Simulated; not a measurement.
# A trial form of Si₄W

Level of theory: DFT PBE, scalar-relativistic, plane waves, PAW. Cutoff 420 eV, Gaussian smearing, Γ-centred meshes. Cell and atoms relax first on a coarse mesh, the cell is then made exact in the group found at 0.06 to 0.08 Å, and last on a converged mesh; the steps can't lower the symmetry of their start. No spin polarisation.

This trial cell of Si₄W was written down by chemical analogy (I4/mmm, No. 139). Its size is a guess.

```
Si W
1.0
    -1.60000    1.60000    7.27500
     1.60000   -1.60000    7.27500
     1.60000    1.60000   -7.27500
Si W
4 1
Direct
  0.20000 0.20000 0.00000
  0.80000 0.80000 0.00000
  0.40000 0.40000 0.00000
  0.60000 0.60000 0.00000
  0.00000 0.00000 0.00000
```

Energies over the elements count from the elements' standard structures at the same level, with no fitted energy shifts.

Task: Which structure results?

Result: The symmetry stays I4/mmm (No. 139). The volume per atom shrinks by 5.5 %, from 14.9 to 14.1 Å³. The shortest distance goes from 2.69 Å (Si–W and Si–Si) to 2.43 Å (Si–Si). The ratio c/a of the conventional cell changes by a factor of 0.84. Conventional cell: a = 3.329 Å, c = 12.706 Å. Si on its first site is surrounded by 5 Si at 2.43–2.56 Å, 1 W at 2.68 Å and 4 Si at 2.75 Å; around Si on its second site lie 2 Si at 2.43–2.49 Å, 4 W at 2.66 Å and 4 Si at 2.75 Å; around W lie 10 Si at 2.66–2.68 Å and 4 W at 3.33 Å.

```cif
data_structure
_symmetry_space_group_name_H-M 'P 1'
_symmetry_Int_Tables_number 1
_cell_length_a 6.7751
_cell_length_b 6.7751
_cell_length_c 6.7751
_cell_angle_alpha 151.553
_cell_angle_beta 151.553
_cell_angle_gamma 40.667
_cell_volume 70.42
loop_
_atom_site_label
_atom_site_type_symbol
_atom_site_fract_x
_atom_site_fract_y
_atom_site_fract_z
_atom_site_occupancy
Si1 Si 0.21064 0.21064 0.00000 1
Si2 Si 0.78936 0.78936 0.00000 1
Si3 Si 0.40196 0.40196 0.00000 1
Si4 Si 0.59804 0.59804 0.00000 1
W1 W 0.00000 0.00000 0.00000 1
```

Task: How does it come out in energy, and is it a metal?

Result: The formation energy is +0.17 eV/atom. The gap on the 14×14×14 mesh of the 5-atom cell is 0 eV (a metal).

It can't be a ground state, since the elements alone are lower.

The last run used Gaussian smearing of 0.10 eV. Spin–orbit coupling, which can matter for W, is left out. Symmetry constrained the relaxation, so the result can be a saddle point. Another cell of the same search, in Ccce, lies 96 meV/atom lower, so this cell isn't the stable form at this level.

Timing: 3 of the runs behind this (PBE cell relaxation; inputs of 5 to 10 atoms) took 24 to 97 s of wall time each, on one thread of Arm Neoverse V2. Launch command: `dft run input.yaml --threads 1 --pin off --max-ram 2560MiB --backend cpu --events-out ev --progress --plain --runs-dir out`. The hosts were shared with other jobs. The program was a development build.
